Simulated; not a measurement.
## How far is this Al₅VN₆ from the hull?

Method: DFT PBE, scalar-relativistic, plane waves, PAW. Settings: cutoff 420 eV, Γ-centred meshes spaced at most about 0.3 Å⁻¹, and about 0.25 Å⁻¹ or finer for metals (2π included), Gaussian smearing. Cells run with spin keep no moment; the others have no spin polarisation.

The zero of energy is the elements' standard structures at the same level (N₂ as a molecule); no fitted shifts are applied.

Temperature and zero-point effects are left out.

The competitors are the elements and 12 reference phases of this chemical system (from databases or known types, among them Al3V, AlN, AlV, AlV2, AlV3, V2N, V2N3, V3N4), relaxed at the same level; other known phases may be missing.

The candidate was reached from: Al and V ordered on rock salt sites.

```cif
data_structure
_symmetry_space_group_name_H-M 'P 1'
_symmetry_Int_Tables_number 1
_cell_length_a 2.8661
_cell_length_b 2.8661
_cell_length_c 12.4389
_cell_angle_alpha 90.000
_cell_angle_beta 90.000
_cell_angle_gamma 90.000
_cell_volume 102.18
loop_
_atom_site_label
_atom_site_type_symbol
_atom_site_fract_x
_atom_site_fract_y
_atom_site_fract_z
_atom_site_occupancy
Al1 Al 0.00000 0.00000 0.67009 1
Al2 Al 0.50000 0.50000 0.83590 1
Al3 Al 0.00000 0.00000 0.00000 1
Al4 Al 0.50000 0.50000 0.16410 1
Al5 Al 0.00000 0.00000 0.32992 1
V1 V 0.50000 0.50000 0.50000 1
N1 N 0.00000 0.00000 0.83564 1
N2 N 0.50000 0.50000 0.00000 1
N3 N 0.00000 0.00000 0.16436 1
N4 N 0.50000 0.50000 0.32786 1
N5 N 0.00000 0.00000 0.50000 1
N6 N 0.50000 0.50000 0.67214 1
```

Question: Is it stable, and against what?

Answer: Not stable. Its formation energy is -1.112 eV/atom. The lowest competing mixture at this composition is this:

```json
{"phase": "AlN", "space group": "P6_3mc (No. 186)", "source": "COD", "share of atoms": "0.8333", "ΔE_f (eV/atom)": "-1.368"}
{"phase": "VN", "space group": "P-6m2 (No. 187)", "source": "Materials Project", "share of atoms": "0.1667", "ΔE_f (eV/atom)": "-1.160"}
```

The mixture lies at -1.333 eV/atom, and the candidate lies 0.22 eV/atom above it. The candidate matches no cell in the subsets of the Crystallography Open Database and the Materials Project at hand. A phase this far over the hull is unlikely to be made.
